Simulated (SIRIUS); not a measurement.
The system is TiAs.

```
CELL_PARAMETERS angstrom
3.58633 0.00000 0.00000
0.00000 3.58633 0.00000
0.00000 0.00000 2.80932
ATOMIC_POSITIONS crystal
Ti 0.00000 0.00000 0.00000
As 0.50000 0.50000 0.00000
```

The cell was built by a generator and needn't be a form met in nature.

```yaml
Program: SIRIUS 7.10.0
Task: single point
Functional: PBE
Potentials_or_basis: PseudoDojo 0.4.1 PBE standard (scalar relativistic)
Cutoff: 1152 eV
Density_cutoff: 4606 eV
k_mesh: 8 × 8 × 9
Occupations: fermi-dirac, width 0.05 eV
Spin: no spin polarisation
```

On this cell: pressure 5.0 GPa; largest force under 0.003 eV/Å; band gap on the k mesh none (metal or under the smearing width).

The same run follows on a disturbed copy (atoms moved at random, drawn with an rms of 0.05 Å):

```xyz
2
Lattice="3.5863 0.0000 0.0000 0.0000 3.5863 0.0000 0.0000 0.0000 2.8093" Properties=species:S:1:pos:R:3 pbc="T T T"
Ti    0.0243    0.0112    0.0052
As    1.7484    1.8002    0.0238
```

Q: What does the disturbed cell give?

A: The energy (extrapolated to zero smearing) moves by +11.7 meV/atom; pressure 5.4 GPa; largest force 0.683 eV/Å; band gap on the k mesh none (metal or under the smearing width).

Forces on the atoms (eV/Å):
```
Ti  -0.681 -0.041 -0.033
As   0.681  0.041  0.033
```

Stress tensor (GPa, compression positive):
```
4.55 0.06 0.10
0.06 4.95 0.01
0.10 0.01 6.56
```

Timing: of two timed runs behind this (PBE single point; inputs of 2 atoms), the shorter took 1.9 min of wall time and the longer 7.5 min, on one thread of Arm Neoverse V1. The hosts were shared, so the times are rough.
